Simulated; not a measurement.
## Charge transition levels of Cr started on an Al site in wurtzite AlN

Supercell of 96 atoms (a = 9.341 Å, b = 10.787 Å, c = 9.967 Å, α = 90.00°, β = 90.00°, γ = 90.00°), the single k point (¼, ¼, ¼) without its symmetry partners, the program with PAW and plane waves, without spin–orbit coupling. Each charge state was relaxed with PBEsol; where several starts ran, each row takes the lowest. The valence top and gap of the host come from its small cell on a dense mesh, with the band extrema sought between the mesh points, lined up by the mean potential. Energies hold the monopole and alignment terms (assumed dielectric constant 8.5) and put the Fermi level at the host's valence top.

PBEsol (host gap 4.09 eV):

| charge | energy less that of q = +3 (eV) | moment (μB) | nearest atoms to the placed atom or the middle of the vacant sites (Å) |
| --- | --- | --- | --- |
| +3 | 0.000 | 0 (no spin) | N 1.76, N 1.76, N 1.76, N 1.76 |
| +2 | -0.235 | 1.0 | N 1.80, N 1.81, N 1.81, N 1.82 |
| 0 | 2.321 | 3.0 | N 1.94, N 1.95, N 1.95, N 1.96 |

Question: Where do the PBEsol transition levels lie? A level (q/q′) is [E(q′) − E(q)]/(q − q′).

Answer: Among the charges computed, from the valence top: (+3/+2) at -0.24 eV, below the gap; (+2/0) at 1.28 eV, across charges that are missing here (it is a level only if those are never the lowest).

A level within a few tenths of an eV of an edge may be shallow, or near the edge only because that functional's gap is too small. A cell of this size at one k point can't place a shallow carrier.

A level outside the gap means that one of its two charge states isn't stable for a Fermi level in the gap, in this cell.

The neutral state's moment of 3.0 μB fits Cr³⁺ with three parallel d electrons, and the 1.0 μB at +2 fits d¹ Cr⁵⁺. Ionisation therefore appears to draw mainly on the Cr d shell rather than leave holes in the nitrogen valence band, though strong Cr–N covalency makes these formal counts. The shortest Cr–N distances shrink as charge is removed, since emptying d orbitals with Cr–N antibonding character and raising the effective charge on Cr both tighten the bonds. In a roughly tetrahedral field the third d electron enters the more strongly antibonding t₂ set, which probably adds to the longer bonds of the neutral state.

The 1.28 eV value, in the lower third of the gap, is the mean of the (+2/+1) and (+1/0) levels. If d² Cr⁴⁺ is stable, as its half-filled e shell suggests, the single donor level lies above this value and the second below it. Whether Cr also traps electrons as an acceptor remains open without a negative charge state.

Wall-clock times, where recorded: PBEsol relaxation (3 runs, 96 atoms), 4.7 to 7.5 s each on one NVIDIA GB200 GPU, with 8 threads; PBEsol single point (3 runs), 0.7 to 31 s each on 2 to 7 threads. They ran on 2 to 8 threads of Arm Neoverse V2 (where recorded), plus one NVIDIA GB200 GPU for 3 of the runs. This isn't a like-for-like benchmark. Some machines were shared with other jobs. The program was a development build.
